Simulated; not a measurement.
Theory: DFT PBE, scalar-relativistic, plane waves, PAW. Cutoff 420 eV, Γ-centred meshes of about 0.25 Å⁻¹ or finer for metals and 0.3 Å⁻¹ for insulators (2π included), Gaussian smearing. No spin polarisation.

Temperature and zero-point effects are left out.

Two forms of AlH7 were relaxed alike.

1.

```cif
data_structure
_symmetry_space_group_name_H-M 'Amm2'
_symmetry_Int_Tables_number 38
_cell_length_a 2.6088
_cell_length_b 11.4935
_cell_length_c 7.7173
_cell_angle_alpha 90.000
_cell_angle_beta 90.000
_cell_angle_gamma 90.000
_cell_volume 231.39
loop_
_atom_site_label
_atom_site_type_symbol
_atom_site_symmetry_multiplicity
_atom_site_Wyckoff_symbol
_atom_site_fract_x
_atom_site_fract_y
_atom_site_fract_z
_atom_site_occupancy
Al1 Al 2 b 0.50000 0.00000 0.44299 1
H1 H 8 f 0.64355 0.64945 0.49989 1
H2 H 4 d 0.00000 0.90119 0.38561 1
H3 H 2 b 0.50000 0.00000 0.64786 1
```

2.

```cif
data_structure
_symmetry_space_group_name_H-M 'P4mm'
_symmetry_Int_Tables_number 99
_cell_length_a 3.3930
_cell_length_b 3.3930
_cell_length_c 8.4411
_cell_angle_alpha 90.000
_cell_angle_beta 90.000
_cell_angle_gamma 90.000
_cell_volume 97.18
loop_
_atom_site_label
_atom_site_type_symbol
_atom_site_symmetry_multiplicity
_atom_site_Wyckoff_symbol
_atom_site_fract_x
_atom_site_fract_y
_atom_site_fract_z
_atom_site_occupancy
Al1 Al 1 b 0.50000 0.50000 0.21154 1
H1 H 4 f 0.10951 0.50000 0.72775 1
H2 H 2 c 0.50000 0.00000 0.14650 1
H3 H 1 b 0.50000 0.50000 0.39901 1
```

Question: Which is lower in energy, and by how much?

Answer: They are level within the accuracy (1 meV/atom apart, with cell 2 the lower in these runs). Cell 1 has space group Amm2 (No. 38), 14.5 Å³/atom and a gap of 3.14 eV on its mesh; cell 2 has space group P4mm (No. 99), 12.1 Å³/atom and a gap of 1.54 eV. Counting H atoms around Al (those within 1.25 times the shortest such distance or 1.15 times the sum of covalent radii; a plus sign parts nearer from farther groups), cell 1 and cell 2 both have Al 1+4. Cell 1 and cell 2 both hold H–H pairs as short as in free H₂ molecules. Both come from trial cells of a structure search, whose lowest cell (P1, 16.4 Å³/atom) lies 23 meV/atom below the lower of the two.

Weakly bound directions are ill-defined at this level, which has no dispersion term (Amm2, P4mm), and this can change margins and order among such cells. Kohn–Sham gaps at this level usually fall short of measured ones. With hydrogen, zero-point motion can shift such differences by 10 meV/atom or more. With atoms moved at random, cell 1 (by 7 meV/atom) fell into a lower structure. Cell 2 had no clear such test and can be a saddle point. Some structure types and database cells were kept out of the candidates from the start, so a known form may be missing.

Timing: 3 of the runs behind this (PBE cell relaxation; inputs of 8 to 16 atoms) took 9.4 s to 6.8 min of wall time each, on one thread of Arm Neoverse V2. Launch command: `dft run input.yaml --threads 1 --pin off --max-ram 2560MiB --backend cpu --events-out ev --progress --plain --runs-dir out`. The hosts were shared, so the times are rough. The program was a development build.
